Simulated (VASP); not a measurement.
Crystal: PrCoO3.

```xyz
5
Lattice="3.7800 0.0000 0.0000 0.0000 3.7800 0.0000 0.0000 0.0000 3.7800" Properties=species:S:1:pos:R:3 pbc="T T T"
Pr    0.0000    0.0000    0.0000
Co    1.8900    1.8900    1.8900
O     0.0000    1.8900    1.8900
O     1.8900    1.8900    0.0000
O     1.8900    0.0000    1.8900
```

Measurements of this composition are mostly on another form, of space group No. 62.

Base run:

* Program: VASP 6.6.1
* Functional: PBE
* Potentials or basis: VASP PAW PBE potentials, release 64 (Pr, Co, O)
* Cutoff: 520 eV
* k mesh: 5 × 5 × 5
* Occupations: gaussian, width 0.05 eV
* Spin: collinear spin, twin_end start
* Starting moments: [2.07, 0.02, -0.07, -0.07, -0.07] μB
* Hubbard terms: Pr f U = 8.0 eV, Co d U = 8.0 eV

Its results: band gap on the k mesh none (metal or under the smearing width); pressure -0.4 GPa; net moment 0.22 μB per cell; site moments Pr -0.01; Co +0.66; O -0.13 μB.

Question: The run is repeated on the same cell with these changes: spin from collinear spin, twin_end start to collinear spin, typed start; moments at the start from [2.07, 0.02, -0.07, -0.07, -0.07] to [2.0, 4.0, 0.0, 0.0, 0.0]. What comes out?

Answer: Band gap on the k mesh none (metal or under the smearing width); pressure 5.3 GPa; net moment 3.53 μB per cell; site moments Pr -0.20; Co +3.29; O +0.18 μB.

Caveats: the magnetic or orbital state may not be the lowest; spin-orbit coupling is left out, which moves the levels of the heavy elements; a cell with one magnetic atom can't hold antiferromagnetic order, which such compounds often take (some runs).

Time and hardware: of two timed runs behind this (PBE+U single point; inputs of 5 atoms), the shorter took 6.7 min of wall time and the longer 9.2 min, on one MPI rank of Intel Xeon Platinum 8375C (Ice Lake). Launch command: `mpirun -np 1 vasp_std > vasp.out`. The hosts were shared, so the times are rough.
